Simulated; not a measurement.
Level of theory: DFT PBE, scalar-relativistic, plane waves, PAW. All cells share a 420 eV cutoff and Γ-centred k meshes spaced at most about 0.3 Å⁻¹ (2π included). No spin polarisation.

Formation energies are uncorrected and refer to the elements' standard structures at the same level.

Temperature and zero-point effects are left out. Kohn–Sham gaps at this level usually fall short of measured ones. The reference form of As is held partly by dispersion forces, which this level lacks.

The competitors are the elements and 7 reference phases of this chemical system (from databases or known types: Al3Ga, Al3GaAs4, AlAs, AlGa3, AlGaAs2, Ga3As, GaAs), relaxed at the same level; other known phases may be missing.

**Question.** Suggest a crystal containing Al, Ga and As that lies within 0.1 eV/atom of the hull of database phases or under it, with a gap near 1.0 eV.

**Answer.** Al3Ga2As5, space group I-4m2 (No. 119), at -0.431 eV/atom against the elements, with a gap of 1.00 eV on its mesh. Al on a site of symmetry -4m2 is surrounded by 4 As at 2.48 Å; Al on a site of symmetry 2mm has 4 As at 2.48 Å; Ga has 4 As at 2.49 Å; As on a site of symmetry 2mm has 2 Al at 2.48 Å and 2 Ga at 2.49 Å; 2 more sites not described.

```cif
data_structure
_symmetry_space_group_name_H-M 'P 1'
_symmetry_Int_Tables_number 1
_cell_length_a 14.6189
_cell_length_b 14.6189
_cell_length_c 14.6189
_cell_angle_alpha 164.051
_cell_angle_beta 164.051
_cell_angle_gamma 22.629
_cell_volume 235.85
loop_
_atom_site_label
_atom_site_type_symbol
_atom_site_fract_x
_atom_site_fract_y
_atom_site_fract_z
_atom_site_occupancy
Al1 Al 0.50000 0.50000 0.00000 1
Al2 Al 0.70009 0.70009 0.00000 1
Al3 Al 0.29991 0.29991 0.00000 1
Ga1 Ga 0.89995 0.89995 0.00000 1
Ga2 Ga 0.10005 0.10005 0.00000 1
As1 As 0.54971 0.04971 0.50000 1
As2 As 0.15038 0.65038 0.50000 1
As3 As 0.75000 0.25000 0.50000 1
As4 As 0.34962 0.84962 0.50000 1
As5 As 0.95029 0.45029 0.50000 1
```

The lowest competing mixture:

```tsv
phase	space group	source	share of atoms	ΔE_f (eV/atom)
AlAs	F-43m (No. 216)	COD	0.6000	-0.487
GaAs	F-43m (No. 216)	COD	0.4000	-0.352
```

The candidate lies level with it within the noise. The candidate matches no cell in the subsets of the Crystallography Open Database and the Materials Project at hand. The answer needn't be unique; the calculation gave this one.
